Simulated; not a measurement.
AlAs built on the wurtzite prototype, relaxed with r2SCAN: 5 runs in a plane-wave code, each a calculation of independent-particle optics. Space group P6_3mc (No. 186), hexagonal; a = 4.007 Å, c = 6.584 Å in the conventional setting, 22.89 Å³ an atom. Al has 4 As at 2.46–2.47 Å; As has 4 Al at 2.46–2.47 Å. (Calculated; non-magnetic; the phase may be known or hypothetical.)

```
CELL_PARAMETERS angstrom
4.00698 0.00000 0.00000
-2.00349 3.47015 0.00000
0.00000 0.00000 6.58414
ATOMIC_POSITIONS crystal
Al 0.33333 0.66667 0.00026
Al 0.66667 0.33333 0.50026
As 0.33333 0.66667 0.37474
As 0.66667 0.33333 0.87474
```

On meshes this coarse, single peaks can be features of the mesh. No local fields, no excitons; the zone sum runs over the cells of the mesh, and ε∞ includes the bands left out of the spectrum. Up to four peaks are listed, those above 15 % of the tallest and inside the complete range; the four can differ from row to row.

| functional | k mesh | broadening (eV) | scissors (eV) | range (eV) | direct gap on the mesh before scissors (eV) | ε∞ xx | ε∞ yy | ε∞ zz | complete up to (eV) | tallest peaks of mean ε₂ (eV) |
| --- | --- | --- | --- | --- | --- | --- | --- | --- | --- | --- |
| PBE | 6×6×4 | 0.1 | 0.00 | 0–13 | 1.78 | 9.85 | 9.85 | 10.16 | 3.7 | none |
| r2SCAN | 6×6×4 | 0.1 | 0.00 | 0–13 | 2.29 | 8.39 | 8.39 | 8.63 | 4.1 | none |
| LDA | 6×6×4 | 0.1 | 0.00 | 0–13 | 1.65 | 10.32 | 10.32 | 10.67 | 3.6 | none |
| PBE+SOC | 6×6×4 | 0.1 | 0.00 | 0–13 | 1.67 | 9.86 | 9.86 | 10.18 | 3.6 | none |

Question: Estimate from these rows what the further settings give.
```json
{"functional": "PBE", "k mesh": "6×6×4", "broadening (eV)": "0.1", "scissors (eV)": "0.75 (to HSE06)", "range (eV)": "0–13"}
```

Answer:
```json
{"functional": "PBE", "k mesh": "6×6×4", "broadening (eV)": "0.1", "scissors (eV)": "0.75 (to HSE06)", "range (eV)": "0–13", "direct gap on the mesh before scissors (eV)": "1.78", "ε∞ xx": "8.58", "ε∞ yy": "8.58", "ε∞ zz": "8.82", "complete up to (eV)": "4.4", "tallest peaks of mean ε₂ (eV)": "none"}
```

Only the levels marked +SOC include spin-orbit coupling.

Run times: 5 timed runs behind this (inputs of 4 atoms) needed 16 s to 3.7 min of wall time each (median 16 s), on 4 threads of Arm Neoverse V1. Launch command: `dft run input.yaml --threads 4 --pin off --max-ram 3686MiB --backend cpu --events-out ev --progress --plain --runs-dir out`. The hosts were shared with other jobs. The program was a development build.
